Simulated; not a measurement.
The calculation used DFT PBE, scalar-relativistic, plane waves, PAW. All cells share a 420 eV cutoff and Γ-centred k meshes spaced about 0.3 Å⁻¹ or finer (0.25 for metals, 2π included). No spin polarisation.

Relaxed forms of Zr2OF2:

Cell 1.

```
Zr O F
1.0
     3.47545    0.00000    0.00000
    -1.73772    3.00982    0.00000
     0.00000    0.00000    7.57610
Zr O F
2 1 2
Direct
  0.00000 0.00000 0.17502
  0.33333 0.66667 0.50733
  0.33333 0.66667 0.22921
  0.66667 0.33333 0.01822
  0.00000 0.00000 0.68023
```

Cell 2.

```
Zr O F
1.0
     3.08837    0.00000    0.00000
    -1.54418    2.67461    0.00000
     0.00000    0.00000    9.27822
Zr O F
2 1 2
Direct
  0.33333 0.66667 0.16170
  0.66667 0.33333 0.83830
  0.00000 0.00000 0.00000
  0.00000 0.00000 0.68798
  0.00000 0.00000 0.31202
```

Question: Order them by Kohn–Sham gap, widest first, and say which is lowest in energy.

Answer: Gaps on the mesh: 0.66 eV for cell 2, none for cell 1. Lowest in energy is cell 1; cell 2 lies 119 meV/atom higher. The widest gap doesn't belong to the lowest form. Counting F or O atoms around Zr (for each partner element, those within 1.25 times its shortest distance or 1.15 times the sum of covalent radii, where it is the nearest in units of that sum or under 1.3; a plus sign parts groups by distance over the sum of covalent radii; a slash parts the counts of unlike sites): cell 1 (P3m1, 15.8 Å³/atom) has Zr 1+3/3+3; cell 2 (P-3m1, 15.3 Å³/atom) has Zr 6.

Gaps are read on each cell's k mesh and can be smaller between its points; Kohn–Sham gaps at this level usually fall short of measured ones, and a small gap can close altogether. No dispersion correction is applied, so the spacing and binding between layers, chains or molecules are poorly described (P3m1, P-3m1), and this can change margins and order among such cells. The zero gap of P3m1 may come from the functional, which often closes small gaps, or the cell may be a true semimetal. With atoms moved at random, cell 1 came back. Cell 2 had no clear such test and can be a saddle point. Some types were kept out of the candidates beforehand, so the set may lack a known form.

Wall-clock times, where recorded: PBE cell relaxation (2 runs, 5 atoms), 92 s to 2 min each on one thread; PBE phonon run, 4.3 min on 3 threads. They ran on Intel Xeon Platinum 8259CL (Skylake/Cascade Lake). Launch command of the longest: `dft run input.yaml --threads 3 --pin off --max-ram 7680MiB --backend cpu --events-out ev --progress --plain --runs-dir out`. This isn't a like-for-like benchmark. The hosts were shared, so the times are rough. The program was a development build.
